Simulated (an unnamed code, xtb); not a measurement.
# Redistribution: C4H10 + CHF3S → C4H10S + CHF3

Species: C4H10 `CC(C)C`, singlet; CHF3S (trifluoromethanethiol) `FC(F)(F)S`, singlet; C4H10S (isobutyl mercaptan) `CC(C)CS`, singlet; CHF3 `FC(F)F`, singlet. The partners trade H for SH; both sit on C, so the bond types are kept.

Shapes, held fixed at every level: PBE0-D4/def2-TZVP. Flexible molecules stand in one conformer, not always the lowest. Programs: unnamed code, xtb 6.7.1, xtb 6.7.1 later snapshot. Electronic energies: no zero-point or thermal term.

```
               level                   kind  ΔE (kJ/mol)  less CCSD(T)/CBS estimate core time (sum over the molecules)
            GFN0-xTB         semi-empirical        -20.8                       -7.1                                  –
   PBE-D4/def2-TZVPP                    GGA         -4.8                       +8.9                               24 s
 B3LYP-D4/def2-TZVPP          global hybrid         -9.0                       +4.7                               41 s
   B2PLYP/def2-TZVPP          double hybrid         -9.9                       +3.8                               54 s
      MP2/def2-TZVPP    perturbation theory        -18.4                       -4.7                                  –
  CCSD(T)/def2-TZVPP  coupled cluster or CI        -14.6                       -0.9                             17 min
     CCSD/def2-TZVPP  coupled cluster or CI        -15.2                       -1.5                                  –
CCSD(T)/CBS estimate  coupled cluster or CI        -13.7                        0.0                             21 min
```

The highest level, CCSD(T)/CBS estimate, gives ΔE = -13.7 kJ/mol; the levels span -20.8 to -4.8. The column of differences is taken from that level and isn't an error. No measured value is set beside it here. The CBS estimate extrapolates MP2 from def2-TZVPP and def2-QZVPP and adds CCSD(T) − MP2 in the triple-zeta set, cores frozen. Core time is wall time times threads, on shared x86 and Arm servers, and rough.

Every level favours the products, so the preference for fluoroform plus the alkyl thiol is secure in sign, and the coupled-cluster values place it at a modest size. Because the exchange keeps the formal bond types, much of the correlation error cancels. This fits the small shift from CCSD to CCSD(T), -15.2 against -14.6 kJ/mol. The three density functionals all give too weak a preference relative to the highest level, while MP2 overshoots it; B2PLYP may fall short partly because, unlike the other two functionals, it carries no dispersion correction.

The energy left over reflects how the two carbon centres differ. Three fluorines leave the CF3 carbon strongly electron-poor, whereas the alkyl carbon is more electron-rich and polarisable. Repulsion between the sulfur and fluorine lone pairs probably destabilises the trifluoromethyl thiol, outweighing any stabilising donation from sulfur into the C–F antibonding orbitals. The reaction energy alone can't separate these contributions, nor does it show that the C–S bond in the fluorinated thiol is weak in absolute terms.

Timing: wall time, on various AMD EPYC, Arm Neoverse and Intel Xeon processors (where recorded). PBE-D4/def2-TZVPP single point in the unnamed code (4 runs, 5 to 15 atoms), 0.65 to 3.4 s each on 2 to 4 threads; B3LYP-D4/def2-TZVPP single point in the unnamed code (4 runs, 5 to 15 atoms), 0.85 to 7 s each on 2 to 4 threads; CCSD(T)/def2-TZVPP single point in the unnamed code (4 runs, 5 to 15 atoms), 4.3 s to 16 min each on 2 to 4 threads; PBE0-D4/def2-TZVP vibrational analysis in the unnamed code (3 runs, 5 to 14 atoms), 11 to 83 s each on 2 to 4 threads. The times give a sense of scale, and aren't a controlled comparison. Some hosts were shared, and the unnamed code was a development build.
